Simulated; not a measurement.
# YP: a single-point run

The task is a single-point run on YP. The structure is shown as the input types it.

Computed with an electronic-structure code (density functional or hybrid calculation with the settings of its input, plane waves (as first typed), unless a step's input says otherwise).

**1. The starting structure**

Symmetry: Fm-3m, No. 225, cubic system. Conventional cell: a = 5.684 Å, b = 5.684 Å, c = 5.684 Å, α = 90.00°, β = 90.00°, γ = 90.00°. Y (site symmetry m-3m) has 6 P at 2.84 Å as nearest neighbours. P (site symmetry m-3m) has 6 Y at 2.84 Å as nearest neighbours.

The cell carries a charge of +0.1 e.

Structure file:

```
CELL_PARAMETERS angstrom
0.00000 2.84194 2.84194
2.84194 0.00000 2.84194
2.84194 2.84194 0.00000
ATOMIC_POSITIONS crystal
Y 0.00000 0.00000 0.00000
P 0.50000 0.50000 0.50000
```

**2. The run**

input.yaml reads:

```yaml
crystal:
  lattice:
    - [0.0, 2.8419402559, 2.8419402559]
    - [2.8419402559, 0.0, 2.8419402559]
    - [2.8419402559, 2.8419402559, 0.0]
  atoms:
    - { symbol: "Y", position: [0.0, 0.0, 0.0] }
    - { symbol: P, position: [0.5, 0.5, 0.5] }
kpoints:
  mp_grid: { grid: [6, 6, 6] }
hamiltonian:
  xc: pbe
scf:
  occupations: { method: fermi_dirac, width: 0.02 }
  n_extra_bands: 4
  max_iter: 67
output:
  forces: true
  stress: true
  eigenvalues: true
total_charge: 0.1
```

Started as:

```sh
> dft run input.yaml --threads 4 --pin off --max-ram 3686MiB --backend cpu --events-out ev --progress --plain --runs-dir out
```

What happens when this is run?

The run converged and reported no error. Convergence says nothing about whether the input makes sense.

The suspect setting: total_charge is 0.1. The net charge is not the one intended, so the run treats another number of electrons.

To check: delete total_charge (the default then holds).

Run time: the run behind this (2 atoms in its input) took 0.38 s on 4 threads (processor not recorded). The program was a development build.
